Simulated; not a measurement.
## 5 guesses for LaScF and where they end

The calculation used DFT PBE, scalar-relativistic, plane waves, PAW. All cells share a 420 eV cutoff and Γ-centred k meshes spaced at most about 0.3 Å⁻¹ (about 0.25 or finer for metals, 2π included). No spin polarisation in the final relaxations.

Each guess was relaxed in cell and atoms at zero pressure, within the symmetry of its start. These are static total energies at zero pressure. Coordination counts F atoms around La and Sc (those within 1.25 times the shortest such distance or 1.15 times the sum of covalent radii; the shortest distance is added where it is long for a bond).

```tsv
guess	made from	start group	V start (Å³/atom)	end group	V end (Å³/atom)	coordination at the end	gap on mesh (eV)	E over the lowest end (meV/atom)
1	random cell	P4/mmm	24.5	P4/mmm	23.5	La 8 from 4.2 Å, Sc 4	0	488
2	MnAlGe type	P4/nmm	19.3	P4/mmm	21.3	La 4, Sc 2	0	0
3	random cell	P4mm	19.5	?	?	?	?	?
4	KTeAu type	P6_3/mmc	20.4	P6_3/mmc	25.2	La 6 from 3.9 Å, Sc 3	0	244
5	EuGaSi type	P-6m2	21.1	P-6m2	25.0	La 6 from 3.9 Å, Sc 3	0	235
```

Guess 3 as it starts:

```cif
data_structure
_symmetry_space_group_name_H-M 'P4mm'
_symmetry_Int_Tables_number 99
_cell_length_a 3.8347
_cell_length_b 3.8347
_cell_length_c 3.9816
_cell_angle_alpha 90.000
_cell_angle_beta 90.000
_cell_angle_gamma 90.000
_cell_volume 58.55
loop_
_atom_site_label
_atom_site_type_symbol
_atom_site_symmetry_multiplicity
_atom_site_Wyckoff_symbol
_atom_site_fract_x
_atom_site_fract_y
_atom_site_fract_z
_atom_site_occupancy
La1 La 1 a 0.00000 0.00000 0.69979 1
Sc1 Sc 1 b 0.50000 0.50000 0.56972 1
F1 F 1 a 0.00000 0.00000 0.26023 1
```

Question: Predict the end of this guess and its energy over the lowest end.

Answer: It ends in space group P4/mmm (No. 123), with a = 3.373 Å, c = 5.566 Å, 21.1 Å³/atom and no gap. It lies 132 meV/atom over the lowest end, above guess 2 and below guess 5. Counting F atoms around La and Sc, this end has La 2, Sc 4 and the lowest (guess 2) has La 4, Sc 2.

```cif
data_structure
_symmetry_space_group_name_H-M 'P 1'
_symmetry_Int_Tables_number 1
_cell_length_a 3.3727
_cell_length_b 3.3727
_cell_length_c 5.5663
_cell_angle_alpha 90.000
_cell_angle_beta 90.000
_cell_angle_gamma 90.000
_cell_volume 63.32
loop_
_atom_site_label
_atom_site_type_symbol
_atom_site_fract_x
_atom_site_fract_y
_atom_site_fract_z
_atom_site_occupancy
La1 La 0.00000 0.00000 0.50000 1
Sc1 Sc 0.50000 0.50000 0.00000 1
F1 F 0.00000 0.00000 0.00000 1
```

The zero of energy is the elements' standard structures at the same level (F₂ as a molecule); no fitted shifts are applied.

Question: Is the lowest end bound against the elements?

Answer: Yes: its formation energy is −1.57 eV/atom. A negative formation energy is needed for stability but isn't enough: competing phases decide.

For metals, differences of a few meV/atom aren't resolved. In P4/mmm at 21.3 Å³/atom, P4/mmm at 21.1 Å³/atom, P-6m2, P4/mmm at 23.5 Å³/atom an odd number of electrons in the primitive cell allows no gap without spin; a larger cell or a magnetic state could open one. Cells relaxed within their symmetry can be saddle points. A lower structure may well exist outside this small set. Some types were kept out of the candidates beforehand, so the set may lack a known form.

Run times: 5 of the runs behind this (PBE cell relaxation; inputs of 3 to 6 atoms) took 2 to 3.6 min of wall time each (median 3.3 min), on one thread of Intel Xeon at 2.5 GHz (Skylake/Cascade Lake). Launch command: `dft run input.yaml --threads 1 --pin off --max-ram 2560MiB --backend cpu --events-out ev --progress --plain --runs-dir out`. The hosts were shared, so the times are rough. The program was a development build.
